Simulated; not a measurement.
Elements on the sites of an ideal hcp lattice, at a guessed lattice constant:

```
CELL_PARAMETERS angstrom
2.95627 -5.12041 0.00000
2.95627 5.12041 0.00000
0.00000 0.00000 9.46006
ATOMIC_POSITIONS crystal
Zr 0.33333 0.16667 0.62500
Zr 0.83333 0.16667 0.62500
Zr 0.66667 0.33333 0.37500
Zr 0.16667 0.33333 0.87500
Nb 0.83333 0.16667 0.12500
Nb 0.33333 0.66667 0.12500
Nb 0.33333 0.66667 0.62500
Nb 0.66667 0.83333 0.37500
Ir 0.33333 0.16667 0.12500
Ir 0.83333 0.66667 0.62500
Ir 0.66667 0.83333 0.87500
Ir 0.16667 0.83333 0.87500
Pt 0.83333 0.66667 0.12500
Pt 0.66667 0.33333 0.87500
Pt 0.16667 0.33333 0.37500
Pt 0.16667 0.83333 0.37500
```

Cell and atoms were relaxed without symmetry on coarser meshes and computed once more. The calculation used DFT PBE, scalar-relativistic, plane waves, PAW.

Plane waves to 420 eV, a k mesh through Γ of 7×7×4 on the computed 16-atom cell and Gaussian smearing (0.10 eV); no spin polarisation.

The relaxation ran on 3×3×2 (shifted) and then 4×4×2 k points with a smearing of 0.1 eV, from sites shaken by 0.02 Å.

Question: What does the relaxation give?

Answer: A volume of 17.33 Å³/atom and no gap on the mesh. It lies 0.54 eV/atom below the elements' standard states (static lattices, no corrections for gases). The atoms leave their sites by 0.55 Å (root mean square) and 0.80 Å at most, and the cell stretches by up to 12.4 % at fixed volume, so the lattice hasn't survived.

```
CELL_PARAMETERS angstrom
2.90969 -5.11219 -0.49697
2.71157 4.99950 0.01692
-0.77385 0.47593 9.84653
ATOMIC_POSITIONS crystal
Zr 0.35861 0.19609 0.61840
Zr 0.88463 0.21981 0.63692
Zr 0.59561 0.25101 0.34811
Zr 0.32614 0.41947 0.90622
Nb 0.69848 0.08717 0.08740
Nb 0.19843 0.63252 0.14435
Nb 0.38679 0.71269 0.62756
Nb 0.64241 0.77098 0.38338
Ir 0.19481 0.11707 0.11971
Ir 0.86505 0.69731 0.62949
Ir 0.81401 0.90702 0.86485
Ir 0.28145 0.89314 0.86724
Pt 0.71677 0.61583 0.13700
Pt 0.80335 0.41301 0.87517
Pt 0.11306 0.28603 0.36300
Pt 0.11881 0.77716 0.39202
```

The final mesh leaves forces up to 0.10 eV/Å and stresses up to 0.1 GPa: the relaxation ran on a coarser mesh, so the cell's shape, its bonds and its energy belong partly to that mesh.

Spin-orbit coupling is left out, which matters for the bands of heavy elements.

Cost: 2 runs of about 22 core-minutes in all (earlier runs that led there not counted), on Arm Neoverse V2 (shared hosts).